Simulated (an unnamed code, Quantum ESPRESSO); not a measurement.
# Charging H-BN-H chair, 1 layer, part 4 of 5

Wanted: the capacitance of H-BN-H chair, 1 layer by the effective screening medium.

Quantum ESPRESSO 7.5; plane-wave DFT, PBE, GBRV ultrasoft pseudopotentials; geometry by the unnamed code with PAW datasets.

So far. Step 8 (SCF with pw.x: charge 0.034 e): The electrode's potential over the Fermi level goes from 11.359 to 14.436 eV, the far face's from 3.875 to 3.942 eV. Step 8 (SCF with pw.x: charge 0.034 e): Gauss's law asks for a slope of 180.95 q/A = 1.057 eV/Å in the gap; the run gives 1.057.

## Step 10: Ground state: between two electrodes with a field of 0.004 Ry/bohr

bc2 puts electrodes at both ends of the cell; esm_efield times the cell length sets the bias between them, and the slab stays neutral.

bc2.in reads:

```
&control
  prefix = 'bc2'
  outdir = './out'
  pseudo_dir = './pseudo'
  calculation = 'scf'
  tprnfor = .true.
/
&system
  ibrav = 0
  nat = 4
  ntyp = 3
  ecutwfc = 40
  ecutrho = 200
  occupations = 'smearing'
  smearing = 'fd'
  degauss = 0.004
  assume_isolated = 'esm'
  esm_bc = 'bc2'
  esm_efield = 0.004
/
&electrons
  conv_thr = 1e-07
  mixing_beta = 0.4
  electron_maxstep = 120
  mixing_mode = 'local-TF'
/
ATOMIC_SPECIES
  H   1.0080  h_pbe_v1.4.uspp.F.UPF
  N   14.0070  n_pbe_v1.2.uspp.F.UPF
  B   10.8100  b_pbe_v1.4.uspp.F.UPF
CELL_PARAMETERS angstrom
  2.59256861141568 0.00000000000000 0.00000000000000
  -1.29628430570784 2.24523027854013 0.00000000000000
  0.00000000000000 0.00000000000000 18.68666666670000
ATOMIC_POSITIONS crystal
  H   0.666666666667 0.333333333333 -0.073547914262
  N   0.666666666667 0.333333333333 -0.018185402965
  B   0.333333333333 0.666666666667 0.009423210218
  H   0.333333333333 0.666666666667 0.073547914262
K_POINTS automatic
  30 30 1 0 0 0
```

The run is started by

```
$ OMP_NUM_THREADS=1 mpirun -n 2 pw.x -nk 2 -in bc2.in > bc2.out
```

The program printed:

```text
[banner, memory and clock lines left out]
Program PWSCF v.7.5 starts
[citation notice left out]

[...]
Message from routine setup:
[...]
bravais-lattice index     =            0
     lattice parameter (alat)  =       4.8992  a.u.
     unit-cell volume          =     734.0398 (a.u.)^3
     number of atoms/cell      =            4
     number of atomic types    =            3
     number of electrons       =        10.00
     number of Kohn-Sham states=            9
     kinetic-energy cutoff     =      40.0000  Ry
     charge density cutoff     =     200.0000  Ry
     scf convergence threshold =      1.0E-07
     mixing beta               =       0.4000
     number of iterations used =            8  local-TF  mixing
     Exchange-correlation=  SLA  PW   PBX  PBC
                           (   1   4   3   4   0   0   0)

     Effective Screening Medium Method
     Boundary Conditions: Metal-Slab-Metal
     total charge in unit cell        =   0.0000
     field strength                   =   0.0040 Ry/a.u.
     grid points for fit at edges     =        4

[...]
PseudoPot. # 1 for H  read from file:
     ./pseudo/h_pbe_v1.4.uspp.F.UPF
     Pseudo is Ultrasoft, Zval =  1.0
     Generated by new atomic code, or converted to UPF format
     Using radial grid of  615 points,  2 beta functions with:
                l(1) =   0
                l(2) =   0
     Q(r) pseudized with  8 coefficients,  rinner =    0.700

     PseudoPot. # 2 for N  read from file:
     ./pseudo/n_pbe_v1.2.uspp.F.UPF
     Pseudo is Ultrasoft + core correction, Zval =  5.0
     Generated by new atomic code, or converted to UPF format
     Using radial grid of  729 points,  4 beta functions with:
                l(1) =   0
                l(2) =   0
                l(3) =   1
                l(4) =   1
     Q(r) pseudized with  8 coefficients,  rinner =    0.900   0.900   0.900

     PseudoPot. # 3 for B  read from file:
     ./pseudo/b_pbe_v1.4.uspp.F.UPF
     Pseudo is Ultrasoft + core correction, Zval =  3.0
     Generated by new atomic code, or converted to UPF format
     Using radial grid of  781 points,  4 beta functions with:
                l(1) =   0
                l(2) =   0
                l(3) =   1
                l(4) =   1
     Q(r) pseudized with  8 coefficients,  rinner =    1.100   1.100   1.100

     atomic species   valence    mass     pseudopotential
     H                 1.00     1.00800     H ( 1.00)
     N                 5.00    14.00700     N ( 1.00)
     B                 3.00    10.81000     B ( 1.00)

      6 Sym. Ops. (no inversion) found

[...]
number of k points=    91  Fermi-Dirac smearing, width (Ry)=  0.0040
[...]
Dense  grid:    34875 G-vectors     FFT dimensions: (  24,  24, 160)

     Smooth grid:    24875 G-vectors     FFT dimensions: (  20,  20, 144)

     Initial potential from superposition of free atoms

     starting charge       9.9997, renormalised to      10.0000

     negative rho (up, down):  5.571E-05 0.000E+00
     Starting wfcs are   10 randomized atomic wfcs

     Self-consistent Calculation

     iteration #  1     ecut=    40.00 Ry     beta= 0.40
     Davidson diagonalization with overlap
     ethr =  1.00E-02,  avg # of iterations =  5.7

     negative rho (up, down):  2.594E-07 0.000E+00

     total energy              =     -29.05094523 Ry
     estimated scf accuracy    <       0.35452097 Ry

     iteration #  2     ecut=    40.00 Ry     beta= 0.40
[...]
total energy              =     -28.99796011 Ry
     estimated scf accuracy    <       0.20340337 Ry

     iteration #  3     ecut=    40.00 Ry     beta= 0.40
[...]
total energy              =     -29.00646995 Ry
     estimated scf accuracy    <       0.05760658 Ry

     iteration #  4     ecut=    40.00 Ry     beta= 0.40
[...]
c_bands:  2 eigenvalues not converged
     c_bands:  1 eigenvalues not converged
     c_bands:  1 eigenvalues not converged
     c_bands:  1 eigenvalues not converged
     c_bands:  1 eigenvalues not converged
     c_bands:  1 eigenvalues not converged
[...]
total energy              =     -29.02321112 Ry
     estimated scf accuracy    <       0.01927245 Ry

     iteration #  5     ecut=    40.00 Ry     beta= 0.40
[...]
c_bands:  2 eigenvalues not converged
     c_bands:  2 eigenvalues not converged
     c_bands:  2 eigenvalues not converged
     c_bands:  2 eigenvalues not converged
     c_bands:  1 eigenvalues not converged
     c_bands:  1 eigenvalues not converged
     c_bands:  1 eigenvalues not converged
     c_bands:  2 eigenvalues not converged
     c_bands:  1 eigenvalues not converged
     c_bands:  3 eigenvalues not converged
     c_bands:  3 eigenvalues not converged
     c_bands:  3 eigenvalues not converged
     c_bands:  1 eigenvalues not converged
     c_bands:  1 eigenvalues not converged
     c_bands:  2 eigenvalues not converged
     c_bands:  1 eigenvalues not converged
     c_bands:  2 eigenvalues not converged
     c_bands:  2 eigenvalues not converged
     c_bands:  3 eigenvalues not converged
     c_bands:  3 eigenvalues not converged
     c_bands:  3 eigenvalues not converged
     c_bands:  1 eigenvalues not converged
     c_bands:  1 eigenvalues not converged
     c_bands:  1 eigenvalues not converged
     c_bands:  3 eigenvalues not converged
     c_bands:  3 eigenvalues not converged
[...]
total energy              =     -29.02454177 Ry
     estimated scf accuracy    <       0.01128751 Ry

     iteration #  6     ecut=    40.00 Ry     beta= 0.40
[...]
c_bands:  2 eigenvalues not converged
     c_bands:  2 eigenvalues not converged
     c_bands:  2 eigenvalues not converged
     c_bands:  3 eigenvalues not converged
     c_bands:  3 eigenvalues not converged
     c_bands:  2 eigenvalues not converged
     c_bands:  2 eigenvalues not converged
     c_bands:  3 eigenvalues not converged
     c_bands:  2 eigenvalues not converged
     c_bands:  1 eigenvalues not converged
     c_bands:  3 eigenvalues not converged
     c_bands:  3 eigenvalues not converged
     c_bands:  3 eigenvalues not converged
     c_bands:  3 eigenvalues not converged
     c_bands:  3 eigenvalues not converged
     c_bands:  2 eigenvalues not converged
     c_bands:  3 eigenvalues not converged
     c_bands:  2 eigenvalues not converged
     c_bands:  3 eigenvalues not converged
     c_bands:  3 eigenvalues not converged
     c_bands:  3 eigenvalues not converged
     c_bands:  2 eigenvalues not converged
     c_bands:  2 eigenvalues not converged
     c_bands:  2 eigenvalues not converged
     c_bands:  3 eigenvalues not converged
     c_bands:  2 eigenvalues not converged
[...]
total energy              =     -29.02506773 Ry
     estimated scf accuracy    <       0.00496496 Ry

[...]
iteration # 19     ecut=    40.00 Ry     beta= 0.40
[...]
negative rho (up, down):  2.291E-04 0.000E+00

[...]
total energy              =     -29.02467412 Ry
     estimated scf accuracy    <       0.00000070 Ry

     iteration # 20     ecut=    40.00 Ry     beta= 0.40
[...]
negative rho (up, down):  2.411E-04 0.000E+00

[...]
total energy              =     -29.02466681 Ry
     estimated scf accuracy    <       0.00000074 Ry

     iteration # 21     ecut=    40.00 Ry     beta= 0.40
[...]
negative rho (up, down):  2.489E-04 0.000E+00

[...]
total energy              =     -29.02466706 Ry
     estimated scf accuracy    <       0.00000010 Ry

     iteration # 22     ecut=    40.00 Ry     beta= 0.40
[...]
negative rho (up, down):  2.618E-04 0.000E+00

[...]
End of self-consistent calculation

          k = 0.0000 0.0000 0.0000 (  3083 PWs)   bands (ev):

   -22.4399 -13.1918  -6.7114  -5.0037  -5.0037  -1.5402   0.6152   1.2284
     1.7740

          k = 0.0000 0.0385 0.0000 (  3083 PWs)   bands (ev):

   -22.4196 -13.1723  -6.6973  -5.1078  -5.0383  -1.5144   0.6480   1.2598
     1.8060

[...]
the Fermi energy is    -3.3808 ev

!    total energy              =     -29.02466713 Ry
     estimated scf accuracy    <       0.00000002 Ry
     smearing contrib. (-TS)   =      -0.00000000 Ry
     internal energy E=F+TS    =     -29.02466713 Ry

     The total energy is F=E-TS. E is the sum of the following terms:
     one-electron contribution =    -966.68375637 Ry
     hartree contribution      =     485.03809581 Ry
     xc contribution           =      -9.89107934 Ry
     ewald contribution        =     462.51207277 Ry

     convergence has been achieved in  22 iterations

     negative rho (up, down):  2.618E-04 0.000E+00

     Forces acting on atoms (cartesian axes, Ry/au):

     atom    1 type  1   force =     0.00000000    0.00000000   -0.00717992
     atom    2 type  2   force =     0.00000000    0.00000000    0.00827793
     atom    3 type  3   force =     0.00000000    0.00000000   -0.00336414
     atom    4 type  1   force =     0.00000000    0.00000000    0.00199813

     Total force =     0.011636     Total SCF correction =     0.000250

[...]
```

This step gave:

- Fermi energy: -3.381 eV
- slope of the potential below: -0.4142 eV/Å
- vacuum line at the lower end of the cell, over the Fermi level: 5.302 eV
- slope of the potential above: -0.4142 eV/Å
- vacuum line at the upper end of the cell, over the Fermi level: 3.382 eV

Electrostatic potential energy of an electron; zero at the Fermi level, which the smearing puts inside the gap. The potential energy, planar mean by z:

| z (Å) | potential energy, planar mean (eV) |
| --- | --- |
| -9.0 | 5.16 |
| -8.5 | 4.95 |
| -8.0 | 4.75 |
| -7.5 | 4.54 |
| -7.0 | 4.33 |
| -6.5 | 4.12 |
| -6.0 | 3.92 |
| -5.5 | 3.71 |
| -5.0 | 3.50 |
| -4.5 | 3.30 |
| -4.0 | 3.09 |
| -3.5 | 2.87 |
| -3.0 | 2.64 |
| -2.5 | 2.31 |
| -2.0 | 1.56 |
| -1.5 | -0.812 |
| -1.0 | -1.00 |
| -0.5 | -13.3 |
| 0.0 | -17.0 |
| 0.5 | -6.73 |
| 1.0 | 2.20 |
| 1.5 | 2.95 |
| 2.0 | 5.57 |
| 2.5 | 6.05 |
| 3.0 | 5.98 |
| 3.5 | 5.80 |
| 4.0 | 5.59 |
| 4.5 | 5.39 |
| 5.0 | 5.18 |
| 5.5 | 4.97 |
| 6.0 | 4.77 |
| 6.5 | 4.56 |
| 7.0 | 4.35 |
| 7.5 | 4.14 |
| 8.0 | 3.94 |
| 8.5 | 3.73 |
| 9.0 | 3.52 |

The set field of 0.103 V/Å over 18.7 Å is a bias of 1.92 V; the two ends of the cell differ by 1.92 eV. The slope in the vacuum is 0.414 eV/Å in size, more than the set field: the sheet's own dipole step, 4.42 eV at zero charge, adds to what the vacuum must drop, and the slab carries little of it.

(Continued in part 5 of 5.)

[Logs are printed without paths, hosts, clocks, repeated set-up lines and the standing remarks that a program may print on its own settings, such as how far it seeks lower states.]

[Hosts, paths, dates, database ids (printed as entryN), source tags and the programs' standing remarks are cut or masked in the printed files.]

[Maps of the electrostatic potential energy from the unnamed code leave out the sawtooth potential of an applied field or a dipole correction, so their vacuum need not be flat; planar profiles and work functions include it.]
